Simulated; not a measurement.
The elements of this relaxed trial crystal are hidden behind letters.

```
lattice vectors (Å)
   3.2072    0.0000    0.0000
  -1.6036    2.7775    0.0000
   0.0000    0.0000   11.4295
fractional positions
X 0.3333 0.6667 0.2348
X 0.0000 0.0000 0.0057
Z 0.6667 0.3333 0.4573
Z 0.3333 0.6667 0.8075
Z 0.0000 0.0000 0.6348
Q 0.0000 0.0000 0.3454
Q 0.6667 0.3333 0.1195
```

Theory: DFT PBE, scalar-relativistic, plane waves, PAW. The final run on the 7-atom cell used 420 eV, a Γ-centred 12×12×4 mesh, 0.10 eV smearing and no spin polarisation.

```
Space group                                : P3m1 (No. 156)
Conventional cell                          : a = 3.207 Å, c = 11.430 Å
Volume per atom                            : 14.54 Å³
Density                                    : 6.63 g/cm³
Formation energy                           : −0.71 eV/atom
Gap on the 12×12×4 mesh of the 7-atom cell : 0 eV (a metal)
```

Energies are uncorrected and count from the elements' standard states at the same level.

Problem. X is a d-block element of period 5, Z is a d-block element of period 4 and Q is a p-block element of period 2. Which elements are they?

Solution. X = Zr, Z = Zn, Q = N, so the formula is Zr2Zn3N2. Density times volume gives a mean mass of 6.63 × 14.54/1.6605 = 58.1 u per atom, and this set has 58.1 u. Around Zr on its first site lie 6 N at 2.24–2.27 Å, 3 Zn at 3.15 Å and 9 Zr at 3.21 Å; Zn on its first site has 3 N at 2.25 Å, 3 Zn at 2.75 Å and 3 Zr at 3.15 Å; N on its first site is surrounded by 3 Zr at 2.24 Å, 3 Zn at 2.25 Å, 9 N at 3.18–3.21 Å and 1 Zn at 3.31 Å; 4 more sites not described. Other sets within the hints have nearly the same mass, so mass alone doesn't settle it; this one was computed.

A later test with randomly moved atoms came back to the same energy, though modes that don't fit the test's cell weren't probed. Another cell of the same search, in I4/mmm, lies 77 meV/atom lower, so this cell isn't the stable form at this level.

Wall-clock times with 7 atoms in the input, where recorded: PBE single point, 13 s; PBE cell relaxation (3 runs), 32 s to 7.5 min each. They ran on one thread of Intel Xeon 6975P-C (Granite Rapids). Launch command: `dft run input.yaml --threads 1 --pin off --max-ram 2560MiB --backend cpu --events-out ev --progress --plain --runs-dir out`. The times give a sense of scale, and aren't a controlled comparison. The hosts were shared, and the program was a development build.
